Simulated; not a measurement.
Relaxed sheet of PtSe₂ (a trial structure of the 1H type):

```yaml
crystal:
  lattice:
    - [3.58320, 0.00000, 0.00000]
    - [-1.79160, 3.10314, 0.00000]
    - [0.00000, 0.00000, 32.00000]
  periodic: [true, true, false]
  atoms:
    - { symbol: Pt, position: [0.00000, 0.00000, 0.50000] }
    - { symbol: Se, position: [0.33333, 0.66667, 0.54665] }
    - { symbol: Se, position: [0.33333, 0.66667, 0.45335] }
```

Level of theory: DFT PBE+D3(BJ), scalar-relativistic, plane waves, PAW. Cutoff 420 eV; k points 12×12×1 on the computed 3-atom cell (Γ-centred); Gaussian smearing, width 0.10 eV; no spin polarisation. The sheet is isolated along c (Coulomb cut-off).

Atoms relax at each strain; stress is positive in compression. Unstrained: gap none (metal or semimetal), thickness 2.986 Å.

Question: How does it respond to biaxial strain of -4, -2, +2, +4, +7 %?

Answer:
| strain (%) | ΔE (meV/cell) | σxx (N/m) | σyy (N/m) | gap | thickness (Å) |
| --- | --- | --- | --- | --- | --- |
| -4 | 75.4 | 2.49 | 2.49 | none (metal or semimetal) | 3.172 |
| -2 | 20.3 | 1.33 | 1.33 | none (metal or semimetal) | 3.073 |
| +2 | 17.1 | -1.22 | -1.22 | none (metal or semimetal) | 2.904 |
| +4 | 66.4 | -2.21 | -2.21 | none (metal or semimetal) | 2.822 |
| +7 | 189.2 | -3.13 | -3.13 | none (metal or semimetal) | 2.695 |

Spin-orbit coupling is left out, which matters for the bands of heavy elements.

Wall time of the runs with 3 atoms in the input, where recorded: PBE+D3(BJ) relaxation (5 runs), 42 to 55 s each on 2 threads of Arm Neoverse V2; PBE+D3(BJ) cell relaxation, 67 s on 2 threads of Intel Xeon Platinum 8259CL (Skylake/Cascade Lake). This isn't a like-for-like benchmark. The hosts were shared, so the times are rough. The program was a development build.
